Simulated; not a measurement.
The elements of this relaxed trial crystal are hidden behind letters.

```
lattice vectors (Å)
   4.3973    0.0000    0.0000
  -2.1986    3.8081    0.0000
   0.0000    0.0000   14.8156
fractional positions
X 0.3333 0.6667 0.0649
X 0.6667 0.3333 0.3075
Z 0.0000 0.0000 0.9997
Z 0.3333 0.6667 0.2491
Z 0.6667 0.3333 0.4927
Z 0.0000 0.0000 0.5928
Z 0.3333 0.6667 0.7403
Z 0.6667 0.3333 0.8440
```

Method: DFT PBE, scalar-relativistic, plane waves, PAW. The final run on the 8-atom cell used 420 eV, a Γ-centred 12×12×2 mesh, 0.10 eV smearing and no spin polarisation.

| Property | Result |
| --- | --- |
| Space group | P3m1 (No. 156) |
| Conventional cell | a = 4.397 Å, c = 14.816 Å |
| Volume per atom | 31.01 Å³ |
| Density | 5.82 g/cm³ |
| Energy over the elements | −0.02 eV/atom |
| Gap on the 12×12×2 mesh of the 8-atom cell | 0 eV (the bands overlap slightly) |

Energies are uncorrected and count from the elements' standard states at the same level.

Q: X is a p-block element of period 4 and Z is a p-block element of period 5. Which elements are they?

A: X = Ga, Z = Sb, so the formula is GaSb3. Density times volume gives a mean mass of 5.82 × 31.01/1.6605 = 108.7 u per atom, and this set has 108.8 u. Around Ga on its first site lie 4 Sb at 2.72–2.73 Å; Ga on its second site has 4 Sb at 2.68–2.74 Å; around Sb on its first site lie 3 Ga at 2.72 Å and 3 Sb at 3.43 Å; 5 more sites not described. Other sets within the hints have nearly the same mass, so mass alone doesn't settle it; this one was computed.

Spin–orbit coupling, which can matter for Sb, is left out. The zero gap may come from the functional, which often closes small gaps, or the cell may be a true semimetal. A later test with randomly moved atoms came back to the same energy, though modes that don't fit the test's cell weren't probed.

Of two of the runs behind this (PBE cell relaxation; inputs of 8 atoms), the shorter needed 26 s of wall time and the longer 3.3 min, on one thread of Intel Xeon 6975P-C (Granite Rapids). Launch command: `dft run input.yaml --threads 1 --pin off --max-ram 2560MiB --backend cpu --events-out ev --progress --plain --runs-dir out`. The hosts were shared with other jobs. The program was a development build.
